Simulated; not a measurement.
**What a trial cell of Nb3B5 relaxes into**

Level of theory: DFT PBE, scalar-relativistic, plane waves, PAW. Cutoff 420 eV, Gaussian smearing, Γ-centred meshes. Cell and atoms relax first on a coarse mesh, the cell is then made exact in the group found at 0.06 to 0.08 Å, and last on a converged mesh; the steps can't lower the symmetry of their start. No spin polarisation.

The guess for Nb3B5 was proposed by analogy with related compounds (P-6m2, No. 187). Its size is a guess.

```yaml
crystal:
  lattice:
    - [3.15000, 0.00000, 0.00000]
    - [-1.57500, 2.72798, 0.00000]
    - [0.00000, 0.00000, 9.60000]
  atoms:
    - { symbol: Nb, position: [0.00000, 0.00000, 0.15600] }
    - { symbol: Nb, position: [0.00000, 0.00000, 0.84400] }
    - { symbol: Nb, position: [0.00000, 0.00000, 0.50000] }
    - { symbol: B, position: [0.33333, 0.66667, 0.00000] }
    - { symbol: B, position: [0.33333, 0.66667, 0.32800] }
    - { symbol: B, position: [0.66667, 0.33333, 0.32800] }
    - { symbol: B, position: [0.33333, 0.66667, 0.67200] }
    - { symbol: B, position: [0.66667, 0.33333, 0.67200] }
```

Formation energies are uncorrected and refer to the elements' standard structures at the same level.

Task: Describe the relaxed structure.

Result: The symmetry stays P-6m2 (No. 187). The volume per atom shrinks by 1.4 %, from 10.3 to 10.2 Å³. The shortest distance goes from 1.82 Å (B–B) to 1.80 Å (B–B). Conventional cell: a = 3.121 Å, c = 9.643 Å. Nb on a site of symmetry 3m is surrounded by 9 B at 2.36–2.45 Å; Nb on a site of symmetry -6m2 has 12 B at 2.44–2.48 Å; B on a site of symmetry -6m2 is surrounded by 6 Nb at 2.36 Å; B on a site of symmetry 3m is surrounded by 3 B at 1.80 Å and 6 Nb at 2.44–2.45 Å; around B on a second site of symmetry 3m lie 3 B at 1.80 Å and 6 Nb at 2.41–2.48 Å.

```cif
data_structure
_symmetry_space_group_name_H-M 'P-6m2'
_symmetry_Int_Tables_number 187
_cell_length_a 3.1213
_cell_length_b 3.1213
_cell_length_c 9.6429
_cell_angle_alpha 90.000
_cell_angle_beta 90.000
_cell_angle_gamma 120.000
_cell_volume 81.36
loop_
_atom_site_label
_atom_site_type_symbol
_atom_site_symmetry_multiplicity
_atom_site_Wyckoff_symbol
_atom_site_fract_x
_atom_site_fract_y
_atom_site_fract_z
_atom_site_occupancy
Nb1 Nb 2 g 0.00000 0.00000 0.15776 1
Nb2 Nb 1 b 0.00000 0.00000 0.50000 1
B1 B 1 c 0.33333 0.66667 0.00000 1
B2 B 2 h 0.33333 0.66667 0.32946 1
B3 B 2 i 0.66667 0.33333 0.32387 1
```

Task: Give its energy and gap.

Result: The formation energy is −0.65 eV/atom and the gap on the 12×12×4 mesh of the 8-atom cell is 0 eV (a metal).

The last run used Gaussian smearing of 0.10 eV. A later test with randomly moved atoms came back to the same energy, though modes that don't fit the test's cell weren't probed. Another cell of the same search, in P-62m, lies 60 meV/atom lower, so this cell isn't the stable form at this level.

Wall time of the runs with 8 atoms in the input, where recorded: PBE single point, 15 s; PBE cell relaxation (3 runs), 15 to 71 s each. They ran on one thread of Intel Xeon Platinum 8175M (Skylake/Cascade Lake). Launch command: `dft run input.yaml --threads 1 --pin off --max-ram 2560MiB --backend cpu --events-out ev --progress --plain --runs-dir out`. Each time covers all that its run computed. The hosts were shared with other jobs. The program was a development build.
